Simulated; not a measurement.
input.yaml

```yaml
crystal:
  lattice:
    - [3.0893122402, 0.0, 0.0]
    - [-1.5446561201, 2.6754228802, 0.0]
    - [0.0, 0.0, 10.0474708947]
  atoms:
    - { symbol: Mg, position: [0.0, 1.0, 0.0] }
    - { symbol: Mg, position: [0.0, 0.0, 0.5] }
    - { symbol: Mg, position: [0.3333333333, 0.6666666667, 0.25] }
    - { symbol: Mg, position: [0.6666666667, 0.3333333333, 0.75] }
hamiltonian:
  xc: pbesol
  pseudopotentials:
    kind: paw
    paw:
      Mg: "pseudopotentials/Mg.paw"
basis:
  ecutwfc: 420
  fft_grid_basis: typed
kpoints:
  mp_grid: { grid: [13, 13, 4], shift: [0, 0, 0] }
magnetization:
  spin_polarized: false
scf:
  occupations: { method: fermi_dirac, width: 0.1 }
  lower_state_search: "off"
output:
  stress: true
```

and its output:

```
Warning: the record states the generating functional pbe (its physics header spells it `PBE`), which answers neither for hamiltonian.xc's functional nor for the pbesol family's — results may be inconsistent (PPs are generated against a specific XC)
Engine: dft, x86_64-unknown-linux-gnu
Pseudopotentials: kind: paw
Pseudopotential: Mg, paw, valence charge 10, recommended cutoff 420 eV (normal) 
Functional definition: PBEsol
  exchange = pbesol_x
  correlation = pbesol_c
Crystal: 4 atoms, lattice volume = 83.045 Å³
Basis set: ecut = 420 eV, 1605 PW (Γ)
Bands: 24, of which v1, the nominal top of the filled ones, is band 20 counted from 1 (19 counted from 0)
Symmetry: 24 space group operations
Space group: P63/mmc (ITA 194), of the structure as read, at distance tolerance 4.4e-5 Å
k-points: 63 of 676
Non-local potential: Mg, projectors of the file, l = 0: 3, l = 1: 2, l = 2: 1
PAW form: soft (Blöchl's): semilocal exchange-correlation on the pseudo side does not see the compensation charge
PAW frozen core: Mg, regenerated for the run's functional, and the local potential with it (the file was generated under x = pbe(κ = 0.804, μ = 0.2195149727645171), c = pbe(β = 0.06672455060314922))
PAW one-centre angular grid: Mg, 110 points (default); XC on 64 Gauss nodes
Initial density: superposition of atomic densities (neutral atoms: chi_scale 0, normalization atom), corrected by the library's trained network
Initial wavefunctions: pseudopotential atomic-orbital guess
Functional: x = pbesol(κ = 0.804, μ = 0.12345679012345678), c = pbesol(β = 0.046)
SCF iter   1: F=—  HF=-7648.119726 eV  |F-HF|=—  |Δ(HF+E_count)|=         —  Δρ=2.40e-3  dr2=2.31e-3  ethr=1.77e-3  ⟨swp⟩=5.5  Hψ=6667  notcnv=0
SCF iter   2: F=—  HF=-7648.117145 eV  |F-HF|=—  |Δ(HF+E_count)|=   2.58e-3  Δρ=9.66e-4  dr2=5.53e-4  ethr=5.78e-6  ⟨swp⟩=2.0  Hψ=3079  notcnv=0
SCF iter   3: F=—  HF=-7648.116919 eV  |F-HF|=—  |Δ(HF+E_count)|=   2.26e-4  Δρ=2.86e-4  dr2=8.47e-5  ethr=1.38e-6  ⟨swp⟩=2.5  Hψ=3014  notcnv=0
SCF iter   4: F=—  HF=-7648.116908 eV  |F-HF|=—  |Δ(HF+E_count)|=   1.13e-5  Δρ=3.50e-5  dr2=1.04e-6  ethr=2.12e-7  ⟨swp⟩=2.0  Hψ=1775  notcnv=0
iter 5 did not close the SCF: its close was put off for the readings that it lacked (scf_convergence_deferred on its scf_iter line)
SCF iter   5: F=-7648.116908 eV  HF=-7648.116908 eV  |F-HF|=5.92e-8  |Δ(HF+E_count)|=   1.81e-7  Δρ=9.47e-6  dr2=8.47e-8  ethr=2.60e-9  ⟨swp⟩=2.0  Hψ=2672  notcnv=0
SCF iter   6: F=-7648.116908 eV  HF=-7648.116908 eV  |F-HF|=2.95e-9  |Δ(HF+E_count)|=   2.23e-8  Δρ=2.24e-6  dr2=3.04e-9  ethr=2.12e-10  ⟨swp⟩=2.1  Hψ=5727  notcnv=0
SCF 1 converged in 6 iterations: F = -7648.116908 eV  dr2 = 3.04e-9
SCF converged after 6 iterations
Free energy (F): -7648.116908 eV
Harris-Foulkes:  -7648.116908 eV  (|F-HF|=2.95e-9)
Internal energy: -7648.051653 eV  (E = F + TS)
E sigma→0 (E₀):  -7648.084281 eV
Entropy (-TS):   -0.065255 eV (-16.314 meV/atom)
Fermi energy:    6.512412 eV
--- Per-component energies (eV) ---
  E_band       = -1387.257712
  E_kinetic    = 302.304509
  E_local      = -6321.294957  (includes V_loc(G=0)·N_el)
  E_nonlocal   = 385.549499
  E_hartree    = 2249.878021
  E_xc         = -114.165387
  E_vxc        = -148.065486  (∫ρ·V_xc dr)
  E_paw        = -1124.149290  (= ΣΔE_a)
  E_vpaw       = -105.506818  (= ΣTr[D̂ρ^β])
  E_aug_tail   = -0.000008  (compensation charges beyond the density's cutoff)
  E_ewald      = -3026.409489
  E_core_change = 0.235449  (= ΣΔE_core)
  E_smearing   = -0.065255  (= −TS)
  E_closure    = -0.000000  (closes the sum)
  Σ components = -7648.116908   (vs F -7648.116908, Δ=0.00e0)
--- Stress (GPa, compression-positive) ---
        3.782588       0.000000       0.000000
        0.000000       3.782588       0.000000
        0.000000       0.000000       3.644682
  P = ⅓ Tr σ = 3.7366 GPa (37.366 kbar)
```

Timing: the PBEsol equation of state behind this (4 atoms in its input) took 1.3 s of wall time on 2 threads of Intel Xeon 6975P-C (Granite Rapids). The host was shared, so the time is rough. The program was a development build.
